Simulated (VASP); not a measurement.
## VASP 6.6.1 run: BAs

INCAR

```
SIGMA = 0.2
LASPH = .TRUE.
NELM = 120
IVDW = 21
ISMEAR = -1
LCHARG = .FALSE.
ISIF = 2
IBRION = -1
LWAVE = .FALSE.
NSW = 0
ENCUT = 520
GGA = PE
LREAL = .FALSE.
EDIFF = 1E-7
NBANDS = 11
PREC = Accurate
```

KPOINTS

```
KPOINTS created by Atomic Simulation Environment
0
Gamma
10 10 10
0 0 0
```

POSCAR

```
B  As
 1.0000000000000000
    -0.0343233001250001    2.3918676037750002    2.3918676037753590
     2.3918676037750002   -0.0343233001250001    2.3918676037753590
     2.3575443036000001    2.3575443036000001   -0.0000000000492827
 B   As
   1   1
Cartesian
 -0.0000000000000580 -0.0000000000000580 -0.0055508510995682
  1.1787721518125580  1.1787721518125580  1.2014846529749272
```

The recommended PBE PAW datasets give the neutral cell 8 valence electrons.

Command

```
mpirun -np 1 vasp_std
```

Question: How does this run end, and what does it give?

Answer: It converged. Results: gap between bands v and c on the k mesh 1.00 eV; least direct gap on the k mesh 2.94 eV; pressure -0.2 GPa; largest force 0.04 eV/Å. Band v is the last that the valence electrons fill when counted band by band, and c is the next.

OSZICAR

```
N       E                     dE             d eps       ncg     rms          rms(c)
DAV:   1     0.117837677811E+02    0.11784E+02   -0.37970E+03  3770   0.641E+02
DAV:   2    -0.113320915402E+02   -0.23116E+02   -0.22126E+02  4900   0.104E+02
DAV:   3    -0.120286062782E+02   -0.69651E+00   -0.69487E+00  4691   0.166E+01
DAV:   4    -0.120304580650E+02   -0.18518E-02   -0.18517E-02  4185   0.974E-01
DAV:   5    -0.120304609358E+02   -0.28709E-05   -0.28710E-05  4481   0.412E-02    0.491E+00
DAV:   6    -0.114634591221E+02    0.56700E+00   -0.15725E+00  4020   0.509E+00    0.238E+00
DAV:   7    -0.114048624975E+02    0.58597E-01   -0.19023E-01  4424   0.214E+00    0.982E-01
DAV:   8    -0.113981473284E+02    0.67152E-02   -0.20131E-02  4329   0.806E-01    0.988E-02
DAV:   9    -0.113984543305E+02   -0.30700E-03   -0.78504E-04  4299   0.162E-01    0.577E-02
DAV:  10    -0.113986039721E+02   -0.14964E-03   -0.18704E-04  3990   0.836E-02    0.118E-02
DAV:  11    -0.113986098265E+02   -0.58545E-05   -0.53946E-06  4623   0.158E-02    0.987E-03
DAV:  12    -0.113986102040E+02   -0.37750E-06   -0.24038E-06  3978   0.898E-03    0.259E-03
DAV:  13    -0.113986102513E+02   -0.47274E-07   -0.74239E-08  3988   0.180E-03
   1 F= -.11990980E+02 E0= -.11989408E+02  d E =-.314418E-02
```

On sound settings PBE gives a gap of 1.00 eV on its mesh and a pressure of 2.9 GPa for the intended cell.

Timing: the VASP run behind this (2 atoms in its input) took 90 s (wall time) on one MPI rank of Intel Xeon 6975P-C. The host was shared, so the time is rough.
